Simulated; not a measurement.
## Which of these structures of PtI2 lies lowest?

Level of theory: DFT, PBE, all-electron LAPW, scalar-relativistic.

Each cell is taken as listed (from a database or a relaxation; residual pressures are under 0.6 GPa and forces under 0.08 eV/Å), on meshes of about 0.2 Å⁻¹ spacing; energies are extrapolated to zero smearing, with no zero-point or thermal terms. Other structures, the observed one among them, may be missing from this set and lie lower. No run is spin-polarised.

Spin–orbit coupling is left out, though it moves levels of the heavy atoms by tenths of an eV or more.

(1) Order the structures by energy per atom, lowest first, and give the differences.
A.
```cif
data_structure
_symmetry_space_group_name_H-M 'Fm-3m'
_symmetry_Int_Tables_number 225
_cell_length_a 7.0957
_cell_length_b 7.0957
_cell_length_c 7.0957
_cell_angle_alpha 90.000
_cell_angle_beta 90.000
_cell_angle_gamma 90.000
_cell_volume 357.26
loop_
_atom_site_label
_atom_site_type_symbol
_atom_site_symmetry_multiplicity
_atom_site_Wyckoff_symbol
_atom_site_fract_x
_atom_site_fract_y
_atom_site_fract_z
_atom_site_occupancy
Pt1 Pt 4 a 0.00000 0.00000 0.00000 1
I1 I 8 c 0.25000 0.75000 0.75000 1
```
(fluorite type, relaxed by us; 11×11×11 mesh on the primitive cell, smearing 0.08 eV, P = 0.0 GPa)
B.
```cif
data_structure
_symmetry_space_group_name_H-M 'P-3m1'
_symmetry_Int_Tables_number 164
_cell_length_a 4.1428
_cell_length_b 4.1428
_cell_length_c 6.0201
_cell_angle_alpha 90.000
_cell_angle_beta 90.000
_cell_angle_gamma 120.000
_cell_volume 89.48
loop_
_atom_site_label
_atom_site_type_symbol
_atom_site_symmetry_multiplicity
_atom_site_Wyckoff_symbol
_atom_site_fract_x
_atom_site_fract_y
_atom_site_fract_z
_atom_site_occupancy
Pt1 Pt 1 a 0.00000 0.00000 0.00000 1
I1 I 2 d 0.33333 0.66667 0.24934 1
```
(CdI2 type, relaxed by us; 10×10×6 mesh on the primitive cell, smearing 0.05 eV, P = 0.0 GPa)

## Answers

(1) B (0 meV/atom), A (536 meV/atom).

Run times: of two timed runs behind this (inputs of 3 atoms), the shorter took 79 s of wall time and the longer 3.2 min, on one thread (processor not recorded). Launch command: `dft run input.yaml --threads 1 --pin off --max-ram 3072MiB --backend cpu --events-out ev --progress --plain --runs-dir out`. The program was a development build.
